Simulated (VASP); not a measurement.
# CH₂O: screened Coulomb integrals of an active space by constrained RPA, by functional

CH₂O, molecule in box, 4 atoms in the cell.

| Functional | Screened Coulomb integral, mean over all pairs of target states (eV) | Bare Coulomb integral, mean over all pairs (eV) | Screened exchange between different states, mean (eV) | Bare exchange between different states, mean (eV) | Time (s) |
|---|---|---|---|---|---|
| PBE | 9.74 | 12.58 | 0.32 | 0.34 | 88 |
| LDA | 9.76 | 12.60 | 0.32 | 0.35 | 64 |
| r2SCAN | 9.99 | 12.63 | 0.32 | 0.35 | 272 |
| PBE0 | 9.74 | 12.03 | 0.30 | 0.33 | 199 |

## Input of the first row

INCAR.step1:
```
SYSTEM = H2CO
  ALGO = Normal
  EDIFF = 1E-7
  ENCUT = 420
  GGA = PE
  ISMEAR = -1
  LASPH = .TRUE.
  LCHARG = .FALSE.
  LWAVE = .TRUE.
  NELM = 150
  PREC = Accurate
  SIGMA = 0.02
```

INCAR.step2, as INCAR.step1 but for:
```
- NELM = 150
+ LOPTICS = .TRUE.
+ NBANDS = 353
+ NELM = 40
+ NELMIN = 12
```

INCAR.step3:
```
SYSTEM = H2CO
  ALGO = CRPA
  ENCUT = 420
  ENCUTGW = 80
  GGA = PE
  ISMEAR = -1
  LASPH = .TRUE.
  LCHARG = .FALSE.
  LOCALIZED_BASIS = BLOCH
  LWAVE = .FALSE.
  NBANDS = 360
  NCRPA_BANDS = 6 7
  NTARGET_STATES = 6 7
  PREC = Accurate
  PRECFOCK = Fast
  SIGMA = 0.02
```

KPOINTS:
```
k-points
0
Gamma
  1 1 1
```

POSCAR:
```
H2CO
1.0
   10.2400000000      0.0000000000      0.0000000000
    0.0000000000     10.6600000000      0.0000000000
    0.0000000000      0.0000000000     10.5900000000
C O H
1 1 2
Direct
    0.4925390600      0.5252251500      0.4991784700
    0.5603906200      0.5765009300      0.5751558100
    0.4396093800      0.5779362100      0.4248441900
    0.4787207000      0.4220637900      0.4987818700
```

Commands (each step's output is kept before the next begins):
```
cat potpaw_PBE.64/C_GW/POTCAR potpaw_PBE.64/O_GW/POTCAR potpaw_PBE.64/H_GW/POTCAR > POTCAR
cp INCAR.step1 INCAR
mpirun -np 8 vasp_std > vasp.out
cp INCAR.step2 INCAR
mpirun -np 8 vasp_std > vasp.out
cp INCAR.step3 INCAR
mpirun -np 8 vasp_std > vasp.out
```

Changes of the last row against the first:
```
(all steps)
+ LHFCALC = True
+ AEXX = 0.25
```

VASP 6.6.1 took 88 s on 8 cores (Intel Xeon Platinum 8488C (Sapphire Rapids)), a shared host.
